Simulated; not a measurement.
**PaC (rocksalt): a single-point run**

Aim: a sound single-point run of PaC (rocksalt). The structure is shown as the input types it.

Program: an electronic-structure code. Level of theory: DFT PBEsol, scalar-relativistic, plane waves, PAW. These are calculated values, not measurements.

### Step 1. Starting point

Symmetry: Fm-3m, No. 225, cubic system. The conventional cell has a = 5.037 Å, b = 5.037 Å, c = 5.037 Å, α = 90.00°, β = 90.00°, γ = 90.00°. Pa (site symmetry m-3m) is surrounded by 6 C at 2.52 Å. C (site symmetry m-3m) has 6 Pa at 2.52 Å as nearest neighbours.

Coordinates:

```xyz
2
Lattice="0.0000 2.5184 2.5184 2.5184 0.0000 2.5184 2.5184 2.5184 0.0000" Properties=species:S:1:pos:R:3 pbc="T T T"
Pa    2.5184    2.5184    2.5184
C     0.0000    0.0000    0.0000
```

### Step 2. The calculation

File input.yaml:

```yaml
crystal:
  lattice:
    - [0.0, 2.5183750662, 2.5183750662]
    - [2.5183750662, 0.0, 2.5183750662]
    - [2.5183750662, 2.5183750662, 0.0]
  atoms:
    - { symbol: Pa, position: [0.5, 0.5, 0.5], spin: 1.0 }
    - { symbol: C, position: [0.0, 0.0, 0.0] }
basis:
  ecutwfc: 420
  ecutrho_ratio: 0
kpoints:
  mp_grid: { grid: [10, 10, 10] }
hamiltonian:
  xc: pbesol
scf:
  occupations: { method: gaussian, width: 0.05 }
  max_iter: 50
output:
  forces: true
  stress: true
magnetization:
  spin_polarized: true
```

Command:

```console
$ dft run input.yaml --threads 4 --pin off --max-ram 4096MiB --backend cpu --events-out ev --progress --plain --runs-dir out
```

**Question.** How will this run end, and is anything wrong with its input?

Nothing was computed: the input was turned down at the start. The line that matters: «invalid value for `basis.ecutrho_ratio`: must be in [1, 1024]; got 0»

In the input, basis.ecutrho_ratio is 0. The number typed is not permitted for that setting.

The cure: set basis.ecutrho_ratio to 4.

Time and hardware: the run behind this (2 atoms in its input) lasted 0.2 s of wall time on 4 threads (processor not recorded). The program was a development build.
